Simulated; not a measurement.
The calculation used DFT PBE, scalar-relativistic, plane waves, PAW. All cells share a 420 eV cutoff and Γ-centred k meshes spaced at most about 0.3 Å⁻¹ (about 0.25 or finer for metals, 2π included). Spin is collinear in cells that carry moments; the others ran without spin or lost their moments.

Temperature and zero-point effects are left out.

Compare these two cells of TiAl5, each relaxed at this level.

A. (parallel moments up to 1.0 μB) Space group P-62m (No. 189), hexagonal, a = 4.965 Å, c = 4.639 Å. Around Al on a site of symmetry -6 lie 9 Al at 2.85–2.87 Å and 3 Ti at 2.87 Å; around Al on a site of symmetry m2m lie 10 Al at 2.84–2.88 Å and 2 Ti at 2.84 Å; around Ti lie 12 Al at 2.84–2.87 Å.

B. (no moments) Space group I4/mmm (No. 139), tetragonal, a = 6.589 Å, c = 5.481 Å. Around Ti lie 10 Al at 2.70–2.74 Å; Al on a site of symmetry 2/m is surrounded by 2 Ti at 2.70 Å, 4 Al at 2.70–2.74 Å and 4 Al at 3.29 Å; around Al on a site of symmetry 4/mmm lie 8 Al at 2.70 Å and 2 Ti at 2.74 Å.

Problem. Which is lower in energy, and by how much?

Solution. B is lower, by 32 meV/atom. A has Al and Ti ordered on hcp sites, space group P-62m (No. 189), 16.5 Å³/atom and no gap on its mesh; B has space group I4/mmm (No. 139), 19.8 Å³/atom and no gap. Counting all near atoms (those within 1.25 times the shortest distance at each site; a plus sign parts nearer from farther groups; a slash parts the counts of unlike sites), A has Ti 12, Al 12 and B has Ti 10, Al 10/6+4. Their magnetic states differ too. The lower one is the more open, so pressure narrows the difference. Both come from invented guesses.

Another magnetic order may lie lower. Cells relaxed within their symmetry can be saddle points.

The tetragonal cell wins by 32 meV/atom even though it takes up 19.8 Å³/atom against 16.5 Å³/atom, so dense packing alone doesn't decide the order. The likely reason is Ti–Al bonding: titanium gives up two of its twelve aluminium neighbours, but the remaining ten move in to 2.70–2.74 Å, from 2.84–2.87 Å in the hcp-type cell. Shorter contacts strengthen the mixing of Ti 3d with Al 3s and 3p states, which probably outweighs the lost neighbours and the weak Al–Al contacts at 3.29 Å.

The moments in the hcp-type cell are unexpected, since titanium aluminides are normally Pauli paramagnets. They suggest narrow Ti d states near the Fermi level, with PBE perhaps exaggerating the itinerant magnetism. The result doesn't count against close packing in general, because the known Al-rich phases order on fcc-derived lattices, and neither cell is tested against separation into TiAl3 and aluminium.
